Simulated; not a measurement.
# BeS: a single-point run

The task is a single-point run on BeS. The structure is shown as the input types it. The cell is built on a prototype (rocksalt) and needn't be the phase found in nature.

Computed with an electronic-structure code (density functional or hybrid calculation with the settings of its input, plane waves (as first typed), unless a step's input says otherwise).

3 further runs of the same task are left out: 3 that didn't finish.

### Step 1. Starting point

It takes space group Fm-3m (No. 225, cubic). Conventional cell: a = 4.635 Å, b = 4.635 Å, c = 4.635 Å, α = 90.00°, β = 90.00°, γ = 90.00°. Be (site symmetry m-3m) has 6 S at 2.32 Å as nearest neighbours. S (site symmetry m-3m) is surrounded by 6 Be at 2.32 Å.

Structure file:

```
Be S
1.0
     0.00000    2.31730    2.31730
     2.31730    0.00000    2.31730
     2.31730    2.31730    0.00000
Be S
1 1
Direct
  0.00000 0.00000 0.00000
  0.50000 0.50000 0.50000
```

### Step 2. Running it

input.yaml reads:

```yaml
crystal:
  lattice:
    - [0.0, 2.3172971969, 2.3172971969]
    - [2.3172971969, 0.0, 2.3172971969]
    - [2.3172971969, 2.3172971969, 0.0]
  atoms:
    - { symbol: Be, position: [0.0, 0.0, 0.0] }
    - { symbol: S, position: [0.5, 0.5, 0.5] }
kpoints:
  mp_grid: { grid: [6, 6, 6] }
hamiltonian:
  xc: pbesol
scf:
  occupations: { method: fixed }
  n_extra_bands: 4
  convergence: { dr2_threshold: 1.0 }
  max_iter: 76
output:
  forces: true
  stress: true
  eigenvalues: true
```

Launch:

```
dft run input.yaml --threads 4 --pin off --max-ram 3686MiB --backend cpu --events-out ev --progress --plain --runs-dir out
```

**Question.** How will this run end, and is anything wrong with its input?

The run converged and reported no error, with warnings (force scf threshold loose, stress scf threshold loose). Its log warns: «scf.convergence.dr2_threshold = 1e0 eV is looser than this run's default, which is 1e-7 eV or tighter. The error in the forces grows as the threshold's square root ...»

The threshold asked is loose, but the program put off the close and ended at dr2 = 5.8e-12, so little accuracy was lost here.

Run again and compare: delete scf.convergence.dr2_threshold (the default then holds).

Run times: of two timed runs behind this (inputs of 2 atoms), the shorter needed 0.25 s of wall time and the longer 0.26 s, on 4 threads of Arm Neoverse V2. Of these: PBEsol single point, 0.26 s. The hosts were shared with other jobs. The program was a development build.
